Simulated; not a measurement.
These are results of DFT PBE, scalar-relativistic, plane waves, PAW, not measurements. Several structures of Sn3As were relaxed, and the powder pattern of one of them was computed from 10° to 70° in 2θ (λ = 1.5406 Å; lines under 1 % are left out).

Cu Kα1 powder pattern (kinematic, no thermal factors).
```json
{"2θ (°)": "25.74", "relative intensity": "6"}
{"2θ (°)": "28.14", "relative intensity": "77"}
{"2θ (°)": "33.95", "relative intensity": "5"}
{"2θ (°)": "34.41", "relative intensity": "100"}
{"2θ (°)": "43.09", "relative intensity": "16"}
{"2θ (°)": "45.39", "relative intensity": "43"}
{"2θ (°)": "45.82", "relative intensity": "10"}
{"2θ (°)": "53.30", "relative intensity": "9"}
{"2θ (°)": "54.27", "relative intensity": "12"}
{"2θ (°)": "57.88", "relative intensity": "6"}
{"2θ (°)": "58.18", "relative intensity": "21"}
{"2θ (°)": "64.37", "relative intensity": "5"}
{"2θ (°)": "64.71", "relative intensity": "5"}
{"2θ (°)": "66.47", "relative intensity": "20"}
```

**Question.** Which structure gives it?
A.

```cif
data_structure
_symmetry_space_group_name_H-M 'P-3m1'
_symmetry_Int_Tables_number 164
_cell_length_a 3.9926
_cell_length_b 3.9926
_cell_length_c 7.9152
_cell_angle_alpha 90.000
_cell_angle_beta 90.000
_cell_angle_gamma 120.000
_cell_volume 109.27
loop_
_atom_site_label
_atom_site_type_symbol
_atom_site_symmetry_multiplicity
_atom_site_Wyckoff_symbol
_atom_site_fract_x
_atom_site_fract_y
_atom_site_fract_z
_atom_site_occupancy
Sn1 Sn 2 d 0.33333 0.66667 0.27959 1
Sn2 Sn 1 a 0.00000 0.00000 0.00000 1
As1 As 1 b 0.00000 0.00000 0.50000 1
```

B.

```cif
data_structure
_symmetry_space_group_name_H-M 'R-3m:H'
_symmetry_Int_Tables_number 166
_cell_length_a 8.6104
_cell_length_b 8.6104
_cell_length_c 10.3298
_cell_angle_alpha 90.000
_cell_angle_beta 90.000
_cell_angle_gamma 120.000
_cell_volume 663.23
loop_
_atom_site_label
_atom_site_type_symbol
_atom_site_symmetry_multiplicity
_atom_site_Wyckoff_symbol
_atom_site_fract_x
_atom_site_fract_y
_atom_site_fract_z
_atom_site_occupancy
Sn1 Sn 18 h 0.14173 0.85827 0.61423 1
As1 As 6 c 0.00000 0.00000 0.21635 1
```

C.

```cif
data_structure
_symmetry_space_group_name_H-M 'R-3c:H'
_symmetry_Int_Tables_number 167
_cell_length_a 7.0470
_cell_length_b 7.0470
_cell_length_c 15.3323
_cell_angle_alpha 90.000
_cell_angle_beta 90.000
_cell_angle_gamma 120.000
_cell_volume 659.39
loop_
_atom_site_label
_atom_site_type_symbol
_atom_site_symmetry_multiplicity
_atom_site_Wyckoff_symbol
_atom_site_fract_x
_atom_site_fract_y
_atom_site_fract_z
_atom_site_occupancy
Sn1 Sn 18 e 0.93636 0.33333 0.08333 1
As1 As 6 b 0.33333 0.66667 0.16667 1
```

D.

```cif
data_structure
_symmetry_space_group_name_H-M 'P6/mmm'
_symmetry_Int_Tables_number 191
_cell_length_a 5.4257
_cell_length_b 5.4257
_cell_length_c 5.3482
_cell_angle_alpha 90.000
_cell_angle_beta 90.000
_cell_angle_gamma 120.000
_cell_volume 136.35
loop_
_atom_site_label
_atom_site_type_symbol
_atom_site_symmetry_multiplicity
_atom_site_Wyckoff_symbol
_atom_site_fract_x
_atom_site_fract_y
_atom_site_fract_z
_atom_site_occupancy
Sn1 Sn 2 c 0.33333 0.66667 0.00000 1
Sn2 Sn 1 b 0.00000 0.00000 0.50000 1
As1 As 1 a 0.00000 0.00000 0.00000 1
```

**Answer.** A. Its strongest line, at 2θ = 34.41°, has d = λ/(2 sin θ) = 2.604 Å and is the (1 0 2) reflection of the conventional P-3m1 cell with a = 3.993 Å, c = 7.915 Å. The others have their strongest lines at 29.5° (B); 30.8° (C); 33.0° (D).

The cells needn't be stable.
